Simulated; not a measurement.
# BaTe (zincblende): a single-point run

The task is a single-point run on BaTe (zincblende). The structure is shown as the input types it.

Computed with an electronic-structure code (DFT PBE, scalar-relativistic, plane waves, PAW, unless a step's input says otherwise).

2 further runs of the same task are left out: 2 that didn't finish.

### 1 The starting structure

Symmetry: F-43m, No. 216, cubic system. The conventional cell has a = 7.829 Å, b = 7.829 Å, c = 7.829 Å, α = 90.00°, β = 90.00°, γ = 90.00°. Ba (site symmetry -43m) is surrounded by 4 Te at 3.39 Å. Around Te (site symmetry -43m) lie 4 Ba at 3.39 Å.

As a file:

```cif
data_structure
_symmetry_space_group_name_H-M 'P 1'
_symmetry_Int_Tables_number 1
_cell_length_a 5.5359
_cell_length_b 5.5359
_cell_length_c 5.5359
_cell_angle_alpha 60.000
_cell_angle_beta 60.000
_cell_angle_gamma 60.000
_cell_volume 119.96
loop_
_atom_site_label
_atom_site_type_symbol
_atom_site_fract_x
_atom_site_fract_y
_atom_site_fract_z
_atom_site_occupancy
Ba1 Ba 0.00000 0.00000 0.00000 1
Te1 Te 0.25000 0.25000 0.25000 1
```

### 2 Running it

Input file input.yaml:

```yaml
crystal:
  lattice:
    - [0.0, 3.9144414212, 3.9144414212]
    - [3.9144414212, 0.0, 3.9144414212]
    - [3.9144414212, 3.9144414212, 0.0]
  atoms:
    - { symbol: Ba, position: [0.0, 0.0, 0.0] }
    - { symbol: Te, position: [0.25, 0.25, 0.25] }
basis:
  ecutwfc: 420
  ecutrho_ratio: 4
kpoints:
  mp_grid: { grid: [1, 1, 1] }
hamiltonian:
  xc: pbe
scf:
  occupations: { method: gaussian, width: 0.05 }
  max_iter: 60
output:
  forces: true
  stress: true
```

The run is started by

```sh
dft run input.yaml --threads 2 --pin off --max-ram 2662MiB --backend cpu --events-out ev --progress --plain --runs-dir out
```

**Question.** How will this run end, and is anything wrong with its input?

The program finished normally. That alone doesn't make the input a sound one.

Look at the input: kpoints.mp_grid.grid is [1, 1, 1]. One k-point can't sample the Brillouin zone of so small a cell.

To check: set kpoints.mp_grid.grid to [8, 8, 8].

Cost: of two timed runs behind this (inputs of 2 atoms), the shorter needed 0.43 s of wall time and the longer 2.7 s, on 2 threads of Arm Neoverse V2. Among them: PBE single point, 2.7 s. The hosts were shared with other jobs. The program was a development build.
